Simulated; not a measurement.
**Is this MnPt structure stable?**

The cell was found from a structure generator's guess, not taken from experiment.

Theory: DFT PBE, scalar-relativistic, plane waves, PAW. Plane waves to 420 eV, an 18×18×18 mesh through Γ for the 2-atom cell and 0.10 eV Gaussian smearing; collinear spin.

```xyz
2
Lattice="3.1230 0.0000 0.0000 0.0000 3.1230 0.0000 0.0000 0.0000 3.1230" Properties=species:S:1:pos:R:3 pbc="T T T"
Mn    0.0000    0.0000    0.0000
Pt    1.5615    1.5615    1.5615
```

The zero of energy is the elements' standard structures at the same level; no fitted shifts are applied.

Task: These tests were run: energy against the elements; phonons at Γ. What do they show?

Result:

```json
{"test": "energy against the elements", "result": "−0.28 eV/atom"}
{"test": "phonons at Γ", "result": "lowest optical mode 192 cm⁻¹"}
```

It fails none of these tests. Whether a mixture of other phases lies lower isn't tested here. Phonons away from Γ weren't computed.

These runs have no spin–orbit coupling, which can matter for Pt. The magnetic state reached may not be the lowest. The run for the phonons used an 18×18×18 k mesh and Gaussian smearing of 0.20 eV. The cell carries site moments Mn 3.9; Pt 0.4 μB.

Wall time of the runs, where recorded: PBE single point (2 atoms), 5 s; PBE cell relaxation (2 runs, 2 atoms), 22 s to 3 min each; PBE phonon run, 9.9 min. They ran on one thread of Intel Xeon at 2.5 GHz (Skylake/Cascade Lake). Each time covers all that its run computed. The hosts were shared with other jobs. The program was a development build.
